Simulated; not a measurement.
Method: DFT PBE, scalar-relativistic, plane waves, PAW. Several structures of PN were relaxed, and the powder pattern of one of them was computed from 10° to 70° in 2θ (λ = 1.5406 Å; lines under 1 % are left out).

Cu Kα1 powder pattern (kinematic, no thermal factors).
| 2θ (°) | relative intensity |
| --- | --- |
| 13.33 | 100 |
| 22.34 | 11 |
| 29.42 | 26 |
| 33.80 | 2 |
| 39.01 | 5 |
| 39.70 | 10 |
| 40.25 | 7 |
| 40.76 | 3 |
| 42.06 | 8 |
| 43.40 | 1 |
| 48.58 | 1 |
| 55.33 | 2 |
| 56.11 | 2 |
| 58.21 | 5 |
| 59.75 | 8 |
| 61.05 | 2 |
| 66.68 | 5 |
| 67.30 | 1 |
| 69.46 | 2 |

Question: Which structure gives it?
A.

```cif
data_structure
_symmetry_space_group_name_H-M 'Pmc2_1'
_symmetry_Int_Tables_number 26
_cell_length_a 3.0804
_cell_length_b 5.5783
_cell_length_c 5.0579
_cell_angle_alpha 90.000
_cell_angle_beta 90.000
_cell_angle_gamma 90.000
_cell_volume 86.91
loop_
_atom_site_label
_atom_site_type_symbol
_atom_site_symmetry_multiplicity
_atom_site_Wyckoff_symbol
_atom_site_fract_x
_atom_site_fract_y
_atom_site_fract_z
_atom_site_occupancy
P1 P 2 b 0.50000 0.64856 0.37153 1
N1 N 2 b 0.50000 0.58484 0.06467 1
```

B.

```cif
data_structure
_symmetry_space_group_name_H-M 'I4_122'
_symmetry_Int_Tables_number 98
_cell_length_a 8.7902
_cell_length_b 8.7902
_cell_length_c 3.5476
_cell_angle_alpha 90.000
_cell_angle_beta 90.000
_cell_angle_gamma 90.000
_cell_volume 274.12
loop_
_atom_site_label
_atom_site_type_symbol
_atom_site_symmetry_multiplicity
_atom_site_Wyckoff_symbol
_atom_site_fract_x
_atom_site_fract_y
_atom_site_fract_z
_atom_site_occupancy
P1 P 8 d 0.61133 0.61133 0.00000 1
N1 N 8 c 0.00000 0.00000 0.81004 1
```

C.

```cif
data_structure
_symmetry_space_group_name_H-M 'Imm2'
_symmetry_Int_Tables_number 44
_cell_length_a 2.7041
_cell_length_b 13.2724
_cell_length_c 4.1671
_cell_angle_alpha 90.000
_cell_angle_beta 90.000
_cell_angle_gamma 90.000
_cell_volume 149.56
loop_
_atom_site_label
_atom_site_type_symbol
_atom_site_symmetry_multiplicity
_atom_site_Wyckoff_symbol
_atom_site_fract_x
_atom_site_fract_y
_atom_site_fract_z
_atom_site_occupancy
P1 P 4 d 0.50000 0.17828 0.06762 1
N1 N 4 d 0.50000 0.28725 0.80110 1
```

Answer: C. Its strongest line, at 2θ = 13.33°, has d = λ/(2 sin θ) = 6.636 Å and is the (0 2 0) reflection of the conventional Imm2 cell with a = 2.704 Å, b = 13.272 Å, c = 4.167 Å. The others have their strongest lines at 15.9° (A); 20.2° (B).

The cells needn't be stable.
